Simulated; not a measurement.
Computed with DFT PBE, scalar-relativistic, plane waves, PAW. All cells share a 420 eV cutoff and Γ-centred k meshes spaced at most about 0.3 Å⁻¹ (about 0.25 or finer for metals, 2π included). No spin polarisation.

Each guess is relaxed in cell and atoms at zero pressure, on a coarse mesh first where it starts far from rest and then on a converged one. The steps can't lower the symmetry of the start, but it can rise. Energies are static (0 K, no zero-point motion).

Two unrelaxed guesses for ZnSn₂N₂:

A.

```
CELL_PARAMETERS angstrom
4.17417 0.00000 0.00000
0.00000 4.17417 0.00000
0.00000 0.00000 6.48466
ATOMIC_POSITIONS crystal
Zn 0.00000 0.00000 0.50000
Sn 0.00000 0.00000 0.00000
Sn 0.50000 0.50000 0.00000
N 0.00000 0.50000 0.00000
N 0.50000 0.00000 0.00000
```

B.

```
CELL_PARAMETERS angstrom
-2.94495 2.94495 3.07660
2.94495 -2.94495 3.07660
2.94495 2.94495 -3.07660
ATOMIC_POSITIONS crystal
Zn 0.50000 0.50000 0.00000
Sn 0.75000 0.25000 0.50000
Sn 0.25000 0.75000 0.50000
N 0.50000 0.00000 0.50000
N 0.00000 0.50000 0.50000
```

Question: Where do they end, and which end is lower?

Answer: A ends lower, by 77 meV/atom. A: P4/mmm at 22.6 Å³/atom → P4/mmm at 23.1 Å³/atom; B: I4/mmm at 21.3 Å³/atom → I4/mmm at 17.4 Å³/atom. Counting N atoms around Sn and Zn (those within 1.25 times the shortest such distance or 1.15 times the sum of covalent radii, 1.27 where that leaves under three; the shortest distance is added where it exceeds 1.18 times the sum of covalent radii), the end of A has Zn 8 from 3.6 Å, Sn 4 and the end of B has Zn 4, Sn 2. End of A. Conventional cell: a = 4.539 Å, c = 5.609 Å. Around Zn lie 2 Sn at 2.80 Å; Sn on its first site is surrounded by 4 N at 2.27 Å and 2 Zn at 2.80 Å; around N lie 4 Sn at 2.27 Å; 1 more site not described. End of B. Conventional cell: a = 4.502 Å, c = 8.586 Å. Zn has 4 N at 2.25 Å; Sn is surrounded by 2 N at 2.15 Å; around N lie 2 Sn at 2.15 Å and 2 Zn at 2.25 Å.

Ends held by symmetry can be saddle points. Neither end is the lowest form computed: that has space group R-3m (No. 166) and lies 0.62 eV/atom below the better end. Even the lowest of the cells shown lies +0.86 eV/atom against the elements. Some candidate types were left out of the draw beforehand, so a known form may be missing.
